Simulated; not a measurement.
Input and output of a band-structure calculation on Ga2AsN, ordered on the wurtzite lattice (P3m1) with 8 atoms a cell (a PAW code, PBE). Cell and atoms come from a relaxation with r2SCAN.

The input:
```yaml
crystal:
  lattice:
    - [3.598981651, 0.0, 0.0]
    - [-1.7994908255, 3.1168095375, 0.0]
    - [0.0, 0.0, 11.8783714585]
  atoms:
    - { symbol: "N", position: [0.6666666667, 0.3333333333, -0.0222564132] }
    - { symbol: As, position: [0.6666666667, 0.3333333333, 0.5174589291] }
    - { symbol: "N", position: [0.3333333333, 0.6666666667, 0.7715491186] }
    - { symbol: As, position: [0.3333333333, 0.6666666667, 0.2270787624] }
    - { symbol: Ga, position: [0.6666666667, 0.3333333333, 0.8146014288] }
    - { symbol: Ga, position: [0.6666666667, 0.3333333333, 0.3145370022] }
    - { symbol: Ga, position: [0.3333333333, 0.6666666667, 0.6071711303] }
    - { symbol: Ga, position: [0.3333333333, 0.6666666667, 0.0198600419] }
kpoints:
  mp_grid: { grid: [12, 12, 2] }
  band_path:
    path:
      - [[0.0, 0.0, 0.0], [0.5, -1.818579069507e-18, -1.845426150355e-18], [0.3333333333333, 0.3333333333333, -3.690852300711e-18], [0.0, 0.0, 0.0], [2.150382151241e-50, 1.36242112227e-35, 0.5], [0.5, -1.94560165821e-18, 0.5], [0.3333333333333, 0.3333333333333, 0.5], [2.150382151241e-50, 1.36242112227e-35, 0.5]]
      - [[0.5, -1.94560165821e-18, 0.5], [0.5, -1.818579069507e-18, -1.845426150355e-18]]
      - [[0.3333333333333, 0.3333333333333, 0.5], [0.3333333333333, 0.3333333333333, -3.690852300711e-18]]
    npoints: 10
hamiltonian:
  xc: pbe
scf:
  occupations: { method: fermi_dirac, width: 0.02 }
  n_extra_bands: 6
output:
  forces: true
  stress: true
  eigenvalues: true
```

Command: `dft run input.yaml --threads 4 --pin off --max-ram 6451MiB --backend cpu --events-out ev --progress --plain --runs-dir out`. Wall time 16 s on 4 threads of Arm Neoverse V2, on a shared host; peak host memory 0.68 GiB.

Output, abridged:
```
scf.n_extra_bands = 6 over 46 filled bands (N_el = 92.0): the run solves 52 bands
Functional definition: PBE
Crystal: 8 atoms, lattice volume = 133.244 Å³
Basis set: ecut = 420 eV, 2571 PW (Γ)
Symmetry: 6 space group operations
Space group: P3m1 (ITA 156)
k-points: 38 of 288 (time reversal used)
SCF 1 converged in 8 iterations: F = -25612.797387 eV  dr2 = 8.21e-8
SCF converged after 8 iterations
Free energy (F): -25612.797387 eV
Internal energy: -25612.796986 eV  (E = F + TS)
E sigma→0 (E₀):  -25612.797187 eV
Entropy (-TS):   -0.000401 eV (-0.050 meV/atom)
Fermi energy:    9.953638 eV
--- Forces (eV/Å), atoms counted from 1 ---
  atom   1  N       0.00000      0.00000      0.18161
  atom   2  As      0.00000      0.00000    -0.17226
  atom   3  N       0.00000      0.00000      0.11933
  atom   4  As      0.00000      0.00000    -0.16168
  atom   5  Ga      0.00000      0.00000    -0.17732
  atom   6  Ga      0.00000      0.00000      0.15827
  atom   7  Ga      0.00000      0.00000      0.09201
  atom   8  Ga      0.00000      0.00000    -0.04019
--- Stress (GPa, compression-positive) ---
        3.702512       0.000000       0.000000
        0.000000       3.702512       0.000000
        0.000000       0.000000       4.377864
  P = ⅓ Tr σ = 3.9276 GPa (39.276 kbar)
--- Band table (eV; the first three rows and the last of 38) ---
  k-point 0: bands = […, 7.3665, 8.1932, 8.5452, 9.8282, 9.8282, 9.9048, 10.3963, 10.3963, 13.0524, 13.3739, …]
  k-point 1: bands = […, 7.3645, 7.3645, 9.7098, 9.8348, 9.8348, 9.9312, 10.3917, 10.3917, 12.2512, 13.2821, …]
  k-point 2: bands = […, 7.3093, 8.1577, 8.9538, 9.0576, 9.6213, 9.7013, 10.2240, 10.2795, 13.1592, 13.8142, …]
  k-point 37: bands = […, 5.6867, 6.0614, 6.1390, 6.2419, 6.7926, 6.9501, 11.9722, 12.3839, 12.3982, 13.6477, …]
```

The rows of the band table are 0: (0, 0, 0) = Γ, 1: (0, 0, -1/2) = A, 2: (0, 0.083, 0), 37: (1/3, 1/3, -1/2) = H.

Levels along the path, in eV from the valence top (v1 is the last filled band, c1 the first empty one):
```
point  distance (1/Å)     v3     v2     v1    c1    c2
    Γ            0.00  -0.28  -0.28  -0.21  0.28  0.28
    ·            0.50  -2.38  -1.47  -0.76  0.62  1.27
    M            1.01  -3.16  -2.24  -1.49  0.73  1.11
    ·            1.30  -3.10  -2.94  -2.69  1.26  1.77
    K            1.59  -3.79  -2.84  -2.73  1.65  2.00
    ·            2.17  -2.64  -2.36  -1.75  1.12  1.90
    Γ            2.75  -0.28  -0.28  -0.21  0.28  0.28
    ·            2.89  -0.28  -0.28  -0.20  0.28  0.28
    A            3.02  -0.28  -0.28  -0.18  0.28  0.28
    ·            3.52  -2.18  -1.43  -0.79  0.73  0.96
    L            4.03  -2.80  -2.18  -1.54  0.53  0.91
    ·            4.32  -3.37  -3.02  -2.79  1.22  1.73
    H            4.61  -3.87  -3.32  -3.16  1.86  2.27
    ·            5.19  -2.35  -2.15  -1.82  1.11  1.44
    A            5.77  -0.28  -0.28  -0.18  0.28  0.28
    L            5.77  -2.80  -2.18  -1.54  0.53  0.91
    ·            5.88  -2.83  -2.20  -1.52  0.51  1.10
    ·            6.01  -3.12  -2.24  -1.49  0.71  1.13
    M            6.04  -3.16  -2.24  -1.49  0.73  1.11
    H            6.04  -3.87  -3.32  -3.16  1.86  2.27
    ·            6.12  -3.97  -3.18  -3.05  1.81  2.22
    ·            6.25  -3.81  -2.88  -2.77  1.66  2.02
    K            6.30  -3.79  -2.84  -2.73  1.65  2.00
```

PBE gives no gap: the lowest nominally empty band dips 0.26 eV below the top of the last filled one (its bottom at K–Γ (0.75 of the way from K), the top at A–L (0.20 of the way from A)), so the cell is a metal or semimetal at this level. With the atoms held, the mean pressure is +3.93 GPa (compression positive). The largest force is 0.18 eV/Å.

(Calculated; spin-unpolarised; the phase may be known or hypothetical.)

The runs are scalar-relativistic, without spin-orbit coupling.

Where bands overlap, v1 and c1 are numbered by the electron count and aren't everywhere filled or empty.
